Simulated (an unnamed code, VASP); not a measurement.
## Two plane-wave programs on BaO

```
CELL_PARAMETERS angstrom
4.64951 0.00000 0.00000
-2.32475 4.02659 0.00000
0.00000 0.00000 5.57930
ATOMIC_POSITIONS crystal
Ba 0.33333 0.66667 0.25000
Ba 0.66667 0.33333 0.75000
O 0.66667 0.33333 0.25000
O 0.33333 0.66667 0.75000
```

Change from the starting cell: biaxial_xy strain +2.5%.

Alike in both runs: task single point; functional r2SCAN; k mesh 6 × 6 × 6; no spin polarisation.

|  | VASP | unnamed code |
| --- | --- | --- |
| version | VASP 6.6.1 | unnamed code |
| potentials or method | VASP PAW PBE potentials, release 64 (Ba_sv, O) | plane waves, PAW |
| plane-wave cutoff (eV) | 520 | 500 |
| occupations | gaussian, width 0.01 eV | fixed |
| valence electrons in the cell | 32 | 32 |

|  | VASP | unnamed code | unnamed code less VASP |
| --- | --- | --- | --- |
| gap on the k mesh at the Fermi level (eV) | 2.40 | 2.40 | -0.001 |
| pressure (GPa) | -1.4 | -2.6 | -1.18 |
| largest component of the traceless stress (GPa) | 0.85 | 0.71 | -0.145 |

Caveats: the PAW data sets were made with another functional, which shifts forces and pressure a little (VASP); spin-orbit coupling is left out, which moves the levels of the heavy elements. A k mesh can miss the band edges.

Cost of the runs:

- unnamed code: 6.6 s of wall time on 4 threads (processor not recorded), started by `dft run input.yaml --threads 4 --pin off --max-ram 3686MiB --backend cpu --events-out ev --progress --plain --runs-dir out`.

Each run was timed once on a host shared with other jobs, which can slow it. A run may also have computed things that aren't shown. The unnamed code was a development build. These times show the scale of the cost.
